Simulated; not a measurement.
# Ru: a free sheet

Aim: relax Ru as a square sheet and find its lattice, bands and work function. Methods of the runs shown: LAPW, norm-conserving and crystal datasets. Companion runs by PAW are cited. Its runs: the reference run (LAPW, norm-conserving and crystal datasets); cell and atoms relaxed in the plane (LAPW); no relativity (LAPW); plane scaled by 0.92 (LAPW).

Program: an electronic-structure code. Level of theory: DFT PBE, with the methods named in each step. These are calculated values, not measurements.

## (1) Starting point

The structure is tetragonal, space group P4/mmm (No. 123). Conventional cell: a = 2.379 Å, b = 2.379 Å, c = 16.000 Å, α = 90.00°, β = 90.00°, γ = 90.00°. Ru (site symmetry 4/mmm) has 4 Ru at 2.38 Å as nearest neighbours.

Structure file:

```xyz
1
Lattice="2.3788 0.0000 0.0000 0.0000 2.3788 0.0000 0.0000 0.0000 16.0000" Properties=species:S:1:pos:R:3 pbc="T T T"
Ru    0.0000    0.0000    8.0000
```

The geometry comes from a relaxation by PAW.

## (2) The relaxed sheet, LAPW

File input.yaml:

```yaml
crystal:
  lattice:
    - [2.3788461783, 0.0, 0.0]
    - [0.0, 2.3788461783, 0.0]
    - [0.0, 0.0, 16.0]
  atoms:
    - { symbol: Ru, position: [0.0, 0.0, 0.5] }
kpoints:
  mp_grid: { grid: [14, 14, 1] }
  band_path:
    path:
      - [0.0, 0.0, 0.0]
      - [0.0, 0.5, 0.0]
      - [0.5, 0.5, 0.0]
      - [0.0, 0.0, 0.0]
      - [0.0, 0.0, 0.5]
      - [0.0, 0.5, 0.5]
      - [0.5, 0.5, 0.5]
      - [0.0, 0.0, 0.5]
      - [0.0, 0.5, 0.0]
    npoints: 14
scf:
  occupations: { method: fermi_dirac, width: 0.02 }
hamiltonian:
  xc: pbe
  pseudopotentials: { kind: all_electron, lapw: { basis_error: 0.001 } }
output:
  forces: true
  stress: true
  eigenvalues: true
  populations: true
  dos: { projected: true, de: 0.2, e_range: [-14, 8] }
efield:
  axis: 3
  amplitude: 0
  dipole_correction: true
```

Started as:

```sh
dft run input.yaml --threads 2 --pin off --max-ram 4096MiB --backend cpu --events-out ev --progress --plain --runs-dir out
```

What it wrote:

```text
Ru: projections on atomic orbitals take those of the free atom 1s2 2s2 2p6 3s2 3p6 3d10 4s2 4p6 4d7 5s1, of charge +0.00 (hamiltonian.pseudopotentials.projection_atoms)
LAPW: plane waves up to 9.623 Å⁻¹, error target 1.0e-3 eV per atom; small_component_spin mean_spin; Ru in spheres of 1.189 Å, 32 of its electrons in bands, Dirac shells []
Engine: dft
Pseudopotentials: kind: all_electron
Pseudopotential: Ru, LAPW, valence charge 32, Koelling and Harmon's equation, gaussian nucleus
Functional definition: PBE
  parameter kappa = 0.804
  parameter beta = 0.06672455060314922
  exchange = pbe_x(kappa = kappa, mu = beta*pi^2/3)
  correlation = pbe_c(beta = beta)
Crystal: 1 atoms, lattice volume = 90.543 Å³
Basis set: ecut = 352.8358263643518 eV, 1381 PW (Γ), exchange–correlation at level 2
Bands: 20, of which v1, the nominal top of the filled ones, is band 16 counted from 1 (15 counted from 0)
Symmetry: 8 space group operations
k-points: 36 of 196
Non-local potential: Ru, projectors of the file, none
Initial density: superposition of atomic densities (neutral atoms: chi_scale 0, normalization atom)
Initial wavefunctions: plane waves of lowest kinetic energy (no species holds an atomic orbital)
Functional: x = pbe(κ = 0.804, μ = 0.2195149727645171), c = pbe(β = 0.06672455060314922)
iter 1 solved again at ethr=6.93e-4 eV; its pass at ethr=1.00e-1 eV (dr2=2.22e-1 eV) is discarded
SCF iter   1: F=—  HF=-123293.157697 eV  |F-HF|=—  |Δ(HF+E_count)|=         —  Δρ=1.88e-2  dr2=2.22e-1  ethr=6.93e-4  p=-0.000 e·Å  D=-4.42e-15 V/Å  ΔV_dip=0.00 eV  dr2_dipole=2.52e-29  V_vac-E_F(+/−)=5.60/5.60 eV  ⟨swp⟩=2.5  Hψ=4290  notcnv=0
efield: sawtooth ramp at fractional position 0.9500 (placed from the atoms, in the widest stretch of the axis that holds none; the zero of the levels goes with the place), width 0.1000; the density the first Hamiltonian is built on has a dipole p = 0.000 e·Å; the dipole correction subtracts the counter field D = 5.06e-15 V/Å, which shifts the + side's vacuum level by -0.00 eV against the − side's; the planar-averaged density in the ramp window peaks in size at 1.4e-6 e/Å³
preconditioner: auto → LDOS  [insulator: Δε(μ)=0.122 eV  Ē_g=7.430 eV  σ=0.020 eV  W_gap=0.50  n_scr=10 (ndim 8)  ℏωp=11.0 eV  f_vac=0.747  D(μ)=1.78/eV (n_scr^D=8)  ε∞_Penn≈3.2  β→1.0]
SCF iter   2: F=—  HF=-123292.884930 eV  |F-HF|=—  |Δ(HF+E_count)|=   2.73e-1  Δρ=6.54e-3  dr2=2.33e-2  ethr=6.93e-4  p=-0.000 e·Å  D=-1.80e-13 V/Å  ΔV_dip=0.00 eV  dr2_dipole=3.97e-25  V_vac-E_F(+/−)=5.77/5.77 eV  ⟨swp⟩=3.0  Hψ=2419  notcnv=0
SCF iter   3: F=—  HF=-123292.945543 eV  |F-HF|=—  |Δ(HF+E_count)|=   6.06e-2  Δρ=2.85e-3  dr2=7.91e-3  ethr=7.29e-5  p=0.000 e·Å  D=1.38e-11 V/Å  ΔV_dip=-0.00 eV  dr2_dipole=1.91e-21  V_vac-E_F(+/−)=5.36/5.36 eV  ⟨swp⟩=3.3  Hψ=2455  notcnv=0
iter 4 solved again at ethr=1.67e-6 eV; its pass at ethr=2.47e-5 eV (dr2=5.33e-4 eV) is discarded
SCF iter   4: F=—  HF=-123292.941769 eV  |F-HF|=—  |Δ(HF+E_count)|=         —  Δρ=9.25e-4  dr2=5.35e-4  ethr=1.67e-6  p=0.000 e·Å  D=4.60e-8 V/Å  ΔV_dip=-0.00 eV  dr2_dipole=1.74e-14  V_vac-E_F(+/−)=5.42/5.42 eV  ⟨swp⟩=2.0  Hψ=3714  notcnv=0  defer=1
the basis was enlarged: its passes take 187.9 KiB over the memory plan, 2 of 2 planned eigensolver slots
SCF iter   5: F=—  HF=-123292.941367 eV  |F-HF|=—  |Δ(HF+E_count)|=   4.03e-4  Δρ=1.82e-4  dr2=2.23e-5  ethr=1.67e-6  p=0.000 e·Å  D=1.55e-8 V/Å  ΔV_dip=-0.00 eV  dr2_dipole=8.66e-17  V_vac-E_F(+/−)=5.42/5.42 eV  ⟨swp⟩=3.0  Hψ=2200  notcnv=0  defer=1
SCF iter   6: F=—  HF=-123292.941366 eV  |F-HF|=—  |Δ(HF+E_count)|=   3.23e-7  Δρ=3.82e-5  dr2=9.95e-7  ethr=6.97e-8  p=0.000 e·Å  D=1.12e-8 V/Å  ΔV_dip=-0.00 eV  dr2_dipole=6.68e-16  V_vac-E_F(+/−)=5.42/5.42 eV  ⟨swp⟩=2.6  Hψ=2112  notcnv=0
SCF iter   7: F=-123292.941368 eV  HF=-123292.941368 eV  |F-HF|=7.87e-8  |Δ(HF+E_count)|=   1.13e-6  Δρ=8.63e-6  dr2=6.01e-8  ethr=3.11e-9  p=0.000 e·Å  D=3.51e-9 V/Å  ΔV_dip=-0.00 eV  dr2_dipole=3.46e-19  V_vac-E_F(+/−)=5.42/5.42 eV  ⟨swp⟩=3.0  Hψ=2154  notcnv=0
SCF 1 converged in 7 iterations: F = -123292.941368 eV  dr2 = 6.01e-8
NSCF: frozen V_eff on 113 k-points
efield: sawtooth ramp at fractional position 0.9500 (kept from the solve that this one continues, or follows in the run), width 0.1000; the density the first Hamiltonian is built on has a dipole p = 0.000 e·Å; the dipole correction subtracts the counter field D = 3.51e-9 V/Å, which shifts the + side's vacuum level by -0.00 eV against the − side's; the planar-averaged density in the ramp window peaks in size at 1.3e-7 e/Å³
SCF converged after 7 iterations
Free energy (F): -123292.941368 eV
Harris-Foulkes:  -123292.941368 eV  (|F-HF|=7.87e-8)
Internal energy: -123292.939134 eV  (E = F + TS)
E sigma→0 (E₀):  -123292.940251 eV
Entropy (-TS):   -0.002233 eV (-2.233 meV/atom)
Fermi energy:    -0.647848 eV
Dipole field:    D = 0.000000 V/Å  (p = 0.000000 e·Å, saw-weighted, corrected)
Work function:   Φ+ = 5.4175 eV   Φ− = 5.4175 eV
Levels:          The Fermi level and band energies are counted from a zero that moves with the ramp; work functions are not
--- Per-component energies (eV) ---
  E_band       = -5799.484164
  E_kinetic    = 128209.561394
  E_xc         = -3640.100548
  E_efield     = 0.000000  (sawtooth field / dipole correction)
  E_electrostatic = -247862.399980  (all electrons and nuclei)
  E_smearing   = -0.002233  (= −TS)
  E_closure    = 0.000000  (closes the sum)
  E_atoms      = -123285.943890  (free atoms, spherical and without spin; not in F)
  Σ components = -123292.941368   (vs F -123292.941368, Δ=0.00e0)
  Basis errors (estimates in eV, not in F): energy 4.9e-4 per atom: plane waves 4.5e-4 (2.7e-4 summed), levels above the bands 2.8e-125, relativity 2.6e-8, radial functions 4.1e-5, core shells 1.2e-6; eigenvalues (radial functions only) 1.6e-6; not estimated: angular momenta, meshes, grids; target (lapw.basis_error) 1.0e-3; muffin-tin radii Ru 1.189 Å
--- Forces (eV/Å), atoms counted from 1 ---
  atom   1  Ru     0.00000000     0.00000000     0.00000000
  max |Σ_I F_I| component: 1.80e-9 eV/Å
--- Stress (GPa, compression-positive) ---
       -0.012876       0.000000       0.000000
        0.000000      -0.012876       0.000000
        0.000000       0.000000      -0.000416
  P = ⅓ Tr σ = -0.0087 GPa (-0.087 kbar)
--- Band table (eV; the first three rows and the last of 36) ---
  k-point 0: bands = ["-444.1171", "-444.1171", "-443.9863", "-270.1949", "-270.1700", "-270.1027", "-270.1027", "-270.0492", "-73.6265", "-43.3377", "-42.8312", "-42.8312", "-6.5241", "-6.4852", "-3.0344", "0.2725", "0.3451", "0.3451", "1.8293", "4.3685"]
  k-point 1: bands = ["-444.1171", "-444.1171", "-443.9863", "-270.1949", "-270.1700", "-270.1027", "-270.1027", "-270.0492", "-73.6149", "-43.3281", "-42.9187", "-42.8237", "-6.4436", "-6.1894", "-2.9522", "-0.6236", "0.3692", "1.1323", "1.6315", "4.4992"]
  k-point 2: bands = ["-444.1171", "-444.1171", "-443.9863", "-270.1949", "-270.1700", "-270.1027", "-270.1027", "-270.0492", "-73.5823", "-43.3010", "-43.1606", "-42.8027", "-6.2737", "-5.2736", "-2.7103", "-1.6399", "0.4373", "1.1083", "1.9183", "4.8906"]
  k-point 35: bands = ["-444.1171", "-444.1171", "-443.9863", "-270.1950", "-270.1699", "-270.1027", "-270.1027", "-270.0492", "-73.1565", "-44.2555", "-44.2555", "-42.9574", "-7.1371", "-3.4541", "-3.4541", "0.0514", "4.2031", "9.2555", "9.2555", "11.5284"]
--- Löwdin populations: 1 site ---
  site symbol       q [e]
     0     Ru     43.9324
  spilling = 0.001536 (of n_electrons = 44.000000)
```

Wall time 66 s (2 threads of Intel Xeon at 2.50GHz (Skylake/Cascade Lake), shared host); peak memory 0.59 GiB.

Read from it: no gap; work function 5.42 eV.

At the corners of the path (eV, zero at the Fermi level):

```csv
point,band 13,band 14,band 15,band 16,band 17,band 18,band 19
Γ,-5.88,-5.84,-2.39,0.92,0.99,0.99,2.48
X,-4.52,-4.17,-0.70,-0.20,1.50,2.59,7.50
M,-6.49,-2.81,-2.81,0.70,4.85,9.90,9.90
Γ,-5.88,-5.84,-2.39,0.92,0.99,0.99,2.48
Z,-5.88,-5.84,-2.39,0.92,0.99,0.99,2.48
R,-4.52,-4.17,-0.70,-0.20,1.50,2.59,7.50
A,-6.49,-2.81,-2.81,0.70,4.85,9.90,9.90
Z,-5.88,-5.84,-2.39,0.92,0.99,0.99,2.48
X,-4.52,-4.17,-0.70,-0.20,1.50,2.59,7.50
```

States per cell in windows of 1 eV (zero at the Fermi level; grid of 0.20 eV, so sharp peaks spill over the borders):

| from | to | total | Ru 4d | Ru 5s |
| --- | --- | --- | --- | --- |
| -7 | -6 | 0.06 | 0.06 | 0.00 |
| -6 | -5 | 0.55 | 0.47 | 0.07 |
| -5 | -4 | 0.98 | 0.86 | 0.10 |
| -4 | -3 | 1.64 | 1.50 | 0.12 |
| -3 | -2 | 1.30 | 1.21 | 0.07 |
| -2 | -1 | 1.78 | 1.49 | 0.25 |
| -1 | 0 | 1.67 | 1.54 | 0.10 |
| 0 | 1 | 1.64 | 1.47 | 0.15 |
| 1 | 2 | 1.12 | 0.90 | 0.16 |
| 2 | 3 | 0.53 | 0.21 | 0.14 |
| 3 | 4 | 0.45 | 0.09 | 0.11 |
| 4 | 5 | 0.42 | 0.05 | 0.08 |

## (3) Cell and atoms relaxed in the plane, LAPW

File input.yaml:

```yaml
crystal:
  lattice:
    - [2.3788461783, 0.0, 0.0]
    - [0.0, 2.3788461783, 0.0]
    - [0.0, 0.0, 23.8]
  atoms:
    - { symbol: Ru, position: [0.0, 0.0, 0.462184874] }
  periodic: [true, true, false]
kpoints:
  mp_grid: { grid: [14, 14, 1] }
scf:
  occupations: { method: fermi_dirac, width: 0.02 }
hamiltonian:
  xc: pbe
  pseudopotentials: { kind: all_electron, lapw: { basis_error: 0.001 } }
output:
  forces: true
  stress: true
relax:
  f_tol: 0.01
  max_steps: 12
  cell: {}
```

Started as:

```sh
dft run input.yaml --threads 2 --pin off --max-ram 4096MiB --backend cpu --events-out ev --progress --plain --runs-dir out
```

What it wrote, shortened:

```text
[...]
LAPW: plane waves up to 9.928 Å⁻¹, error target 1.0e-3 eV per atom; small_component_spin mean_spin; Ru in spheres of 1.154 Å, 34 of its electrons in bands, Dirac shells []
[...]
[... 1 set-up line as earlier in the session ...]
Pseudopotential: Ru, LAPW, valence charge 34, Koelling and Harmon's equation, gaussian nucleus
[... 1 set-up line as earlier in the session ...]
[...]
Crystal: 1 atoms, lattice volume = 134.682 Å³
Basis set: ecut = 375.54368959682586 eV, 2255 PW (Γ), exchange–correlation at level 2
Bands: 21, of which v1, the nominal top of the filled ones, is band 17 counted from 1 (16 counted from 0)
Symmetry: 16 space group operations
Space group: P4/mmm (ITA 123), of the structure as read, at distance tolerance 5.1e-5 Å
k-points: 36 of 196
[...]
SCF iter   1: F=—  HF=-123293.157524 eV  |F-HF|=—  |Δ(HF+E_count)|=         —  Δρ=1.66e-2  dr2=2.64e-1  ethr=7.73e-4  ⟨swp⟩=3.3  Hψ=4741  notcnv=0
[...]
SCF converged after 2 iterations
Free energy (F): -123292.941343 eV
[...]
E sigma→0 (E₀):  -123292.940227 eV
Entropy (-TS):   -0.002233 eV (-2.233 meV/atom)
Fermi energy:    -5.417932 eV
[...]
--- Forces (eV/Å), atoms counted from 1 ---
  atom   1  Ru     0.00000000    -0.00000000     0.00000000
[...]
--- 2D stress c σ (N/m, compression-positive) ---
       -0.021506      -0.000000       0.000000
       -0.000000      -0.021506       0.000000
        0.000000       0.000000       0.000000
  P = ½ c Tr σ = -0.0215 N/m
--- Relaxed structure (1 steps of the walk, 1 accepted, 1 SCFs on fresh bases) ---
  F+E_penalty+E_count = -123292.94134324 eV   max|allowed force component| = 0.000e0 eV/Å   (the final SCF, on the basis selected at the relaxed cell)
  cell:  # Å, volume = 134.6820 Å³
    - [2.3788461783, 0.0, 0.0]
    - [0.0, 2.3788461783, 0.0]
    - [0.0, 0.0, 23.8]
  atoms:
    - { symbol: Ru, position: [0.0, 0.0, 0.46218487399999997] }
```

Run time: 76 s. Hardware: 2 threads of Intel Xeon at 2.50GHz (Skylake/Cascade Lake), shared host; peak memory 0.7 GiB.

The steps of the relaxation:

| step | energy from step 1 (eV/cell) | largest force component (eV/Å) | pressure (GPa) | volume (Å³) |
| --- | --- | --- | --- | --- |
| 1 | 0.0000 | 0.0000 | n/a | 134.68 |
| 2 | 0.0000 | 0.0000 | n/a | 134.68 |

Step 1 is the start. Step 2 repeats the geometry before on a plane-wave basis chosen anew for that cell, so the energy can jump there without any move; the table keeps such jumps.

| input's cell | before | after | change |
| --- | --- | --- | --- |
| a (Å) | 2.379 | 2.379 | +0.0 % |
| b (Å) | 2.379 | 2.379 | +0.0 % |
| c (Å) | 23.800 | 23.800 | +0.0 % |
| volume (Å³/atom) | 134.68 | 134.68 | +0.0 % |

(Continued in part 2 of 2.)
